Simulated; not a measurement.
# B6O: what a guessed cell relaxes into

Aim: relax a trial structure of B6O and see where it ends.

Method: DFT PBE, scalar-relativistic, plane waves, PAW.

## (1) The system as given

It takes space group I4/mmm (No. 139, tetragonal). Conventional cell: a = 4.768 Å, b = 4.768 Å, c = 5.673 Å, α = 90.00°, β = 90.00°, γ = 90.00°. B (site symmetry mmm) has 2 B at 1.32 Å as nearest neighbours. B (site symmetry m2m) is surrounded by 1 O at 1.07 Å. O (site symmetry 4/mmm) has 4 B at 1.07 Å as nearest neighbours.

Structure file:

```
B O
1.0
    -2.38394    2.38394    2.83670
     2.38394   -2.38394    2.83670
     2.38394    2.38394   -2.83670
B O
6 1
Direct
  0.50000 0.00000 0.50000
  0.00000 0.50000 0.50000
  0.00000 0.22366 0.22366
  0.00000 0.77634 0.77634
  0.77634 0.00000 0.77634
  0.22366 0.00000 0.22366
  0.00000 0.00000 0.00000
```

Recipe of the guess: random cell by space group and Wyckoff sites (I4/mmm, No. 139). Lengths come from tabulated atomic sizes and are only a guess.

## (2) Probe: one point on a coarse mesh

Contents of input.yaml:

```yaml
crystal:
  lattice:
    - [-2.38393821, 2.38393821, 2.83669959]
    - [2.38393821, -2.38393821, 2.83669959]
    - [2.38393821, 2.38393821, -2.83669959]
  atoms:
    - { symbol: B, position: [0.5, 0.0, 0.5] }
    - { symbol: B, position: [0.0, 0.5, 0.5] }
    - { symbol: B, position: [0.0, 0.22366399, 0.22366399] }
    - { symbol: B, position: [0.0, 0.77633601, 0.77633601] }
    - { symbol: B, position: [0.77633601, 0.0, 0.77633601] }
    - { symbol: B, position: [0.22366399, 0.0, 0.22366399] }
    - { symbol: O, position: [0.0, 0.0, 0.0] }
basis:
  ecutwfc: 420
kpoints:
  mp_grid: { grid: [6, 6, 6] }
hamiltonian:
  xc: pbe
scf:
  occupations: { method: gaussian, width: 0.1 }
  lower_state_search: "off"
output:
  forces: true
  stress: true
  eigenvalues: true
```

Launch:

```console
dft run input.yaml --threads 1 --pin off --max-ram 2048MiB --backend cpu --events-out ev --progress --plain --runs-dir out
```

Log (excerpt; [...] marks lines left out):

```text
Warning: RAYON_NUM_THREADS=1 ignored (pool sized by the plan → 1); use --threads N
[...]
Pseudopotentials: kind: paw
Pseudopotential: B, paw, valence charge 3, recommended cutoff 420 eV (normal), B.paw
Pseudopotential: O, paw, valence charge 6, recommended cutoff 420 eV (normal), O.paw
Functional definition: PBE
[...]
Crystal: 7 atoms, lattice volume = 64.486 Å³
Basis set: ecut = 420 eV, 1281 PW (Γ), exchange–correlation on 60×60×60 points (8 copies of the dense FFT grid, shifted against one another)
Bands: 19, of which v1, the nominal top of the filled ones, is band 12 counted from 1 (11 counted from 0)
Symmetry: 16 space group operations
Space group: I4/mmm (ITA 139), of the structure as read, at distance tolerance 4.0e-5 Å
[...]
  atom   2  B      0.00000000     0.00000000    -0.00000000
  atom   3  B     28.15706220     0.00000000    -0.00000000
  atom   4  B    -28.15706220     0.00000000    -0.00000000
  atom   5  B      0.00000000   -28.15706220     0.00000000
  atom   6  B     -0.00000000    28.15706220     0.00000000
  atom   7  O     -0.00000000    -0.00000000     0.00000000
[...]
--- Stress (GPa, compression-positive) ---
      268.967244      -0.000000      -0.000000
       -0.000000     268.967244       0.000000
       -0.000000       0.000000       4.157634
  P = ⅓ Tr σ = 180.6974 GPa (1806.974 kbar)
--- Band table (eV; the first three rows and the last of 30) ---
  k-point 0: bands = ["-30.2446", "-16.8522", "-16.8522", "-11.6369", "-5.0161", "-0.6454", "-0.3369", "-0.3369", "0.0805", "4.0518", "5.1825", "5.1825", "5.5726", "5.5726", "7.9523", "11.2995", "14.4754", "14.6412", "16.1012"]
[...]
```

It took 3.3 s on 1 thread of Arm Neoverse V1, shared host; peak memory 0.31 GiB.

From the probe: pressure 180.7 GPa, largest force 28.16 eV/Å, gap on this mesh none (metal). A cheap, loose relaxation comes first.

## (3) Spin check on a coarse mesh

input.yaml: that of step 2 with these lines changed.

```diff
@@ -12,3 +12,3 @@
     - { symbol: B, position: [0.22366399, 0.0, 0.22366399] }
-    - { symbol: O, position: [0.0, 0.0, 0.0] }
+    - { symbol: O, position: [0.0, 0.0, 0.0], spin: 1.0 }
 basis:
@@ -26 +26,4 @@
   eigenvalues: true
+  populations: true
+magnetization:
+  spin_polarized: true
```

Launch:

```console
dft run input.yaml --threads 1 --pin off --max-ram 2048MiB --backend cpu --events-out ev --progress --plain --runs-dir out
```

Log (excerpt; [...] marks lines left out):

```text
[...]
SCF converged after 15 iterations
Magnetization: -0.0000 μB (12.0000 up, 12.0000 down)
Absolute magnetization: 0.0000 μB (∫|ρ↑−ρ↓|, with the PAW one-centre terms)
Spin contamination: 0.0000 ħ² per cell (⟨S²⟩ above its minimum at these occupations)
[...]
Free energy (F): -1464.465571 eV
[...]
E sigma→0 (E₀):  -1464.461613 eV
Entropy (-TS):   -0.007916 eV (-1.131 meV/atom)
Fermi energy:    6.303630 eV
[...]
--- Löwdin populations: 7 sites ---
  site symbol       q [e]    m [muB]
     0      B      2.9981     0.0000
     1      B      2.9981     0.0000
     2      B      2.9331    -0.0000
     3      B      2.9331    -0.0000
     4      B      2.9331    -0.0000
     5      B      2.9331    -0.0000
     6      O      5.8900     0.0000
  spilling = 0.015885 (of n_electrons = 24.000000)
```

Run time: 10 s. Hardware: 1 thread of Arm Neoverse V1, shared host; peak memory 0.34 GiB.

Per atom:

```
atom  Löwdin electrons
  B1              3.00
  B2              3.00
  B3              2.93
  B4              2.93
  B5              2.93
  B6              2.93
  O7              5.89
```

The Löwdin counts miss 0.38 of the 24 electrons, which the atomic orbitals do not span, so they are no charges.

The same cell is solved with trial moments on O. The largest site moment that stays is 0.00 μB and the cell's total 0.00 μB. The workflow keeps spin only above 0.25 μB on a site, so the next run goes without spin.

[end of part 1 of 3]
